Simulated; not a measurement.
Computed with DFT PBE, scalar-relativistic, plane waves, PAW. Settings: cutoff 420 eV, Γ-centred meshes spaced at most about 0.3 Å⁻¹, and about 0.25 Å⁻¹ or finer for metals (2π included), Gaussian smearing. No spin polarisation.

Temperature and zero-point effects are left out.

Question: Order these relaxed structures of Ta2H3 by energy, lowest first, with the energy over the lowest of them.
1.

Space group P4/mbm (No. 127). a = 5.762 Å, b = 5.762 Å, c = 2.857 Å, α = 90.00°, β = 90.00°, γ = 90.00°
```json
{"atom": "Ta", "site": "4g", "symmetry": "m.2m", "x": "0.2862", "y": "0.7862", "z": "0.0000"}
{"atom": "H", "site": "2a", "symmetry": "4/m..", "x": "0.0000", "y": "0.0000", "z": "0.0000"}
{"atom": "H", "site": "4h", "symmetry": "m.2m", "x": "0.1189", "y": "0.6189", "z": "0.5000"}
```

2.

Space group P4/mmm (No. 123). a = 3.885 Å, b = 3.885 Å, c = 3.355 Å, α = 90.00°, β = 90.00°, γ = 90.00°
```json
{"atom": "Ta", "site": "1b", "symmetry": "4/mmm", "x": "0.0000", "y": "0.0000", "z": "0.5000"}
{"atom": "Ta", "site": "1d", "symmetry": "4/mmm", "x": "0.5000", "y": "0.5000", "z": "0.5000"}
{"atom": "H", "site": "2f", "symmetry": "mmm.", "x": "0.0000", "y": "0.5000", "z": "0.0000"}
{"atom": "H", "site": "1c", "symmetry": "4/mmm", "x": "0.5000", "y": "0.5000", "z": "0.0000"}
```

3.

Space group R32:H (No. 155). a = 5.001 Å, b = 5.001 Å, c = 6.071 Å, α = 90.00°, β = 90.00°, γ = 120.00°
```
atom  site  symmetry       x       y       z
  Ta    6c        3. 0.0000  0.0000  0.2500
   H    9e        .2  0.7479  0.0000  0.5000
```

Answer: 3 (0 meV/atom), 1 (345 meV/atom), 2 (917 meV/atom). Counting H atoms around Ta (those within 1.25 times the shortest such distance or 1.15 times the sum of covalent radii, 1.27 where that leaves under three; a plus sign parts nearer from farther groups; a slash parts the counts of unlike sites): cell 3 has Ta 6; cell 1 has Ta 4+4; cell 2 has Ta 2/8. All come from invented guesses. The lowest form computed isn't among them: it has the La2O3 (A sesquioxide) type, space group P-3m1 (No. 164), 8.7 Å³/atom and lies 60 meV/atom below the best shown.

These runs have no spin–orbit coupling, which can matter for Ta. With hydrogen, zero-point motion can shift such differences by 10 meV/atom or more. Cells relaxed within their symmetry can be saddle points. Some types were kept out of the candidates beforehand, so the set may lack a known form.
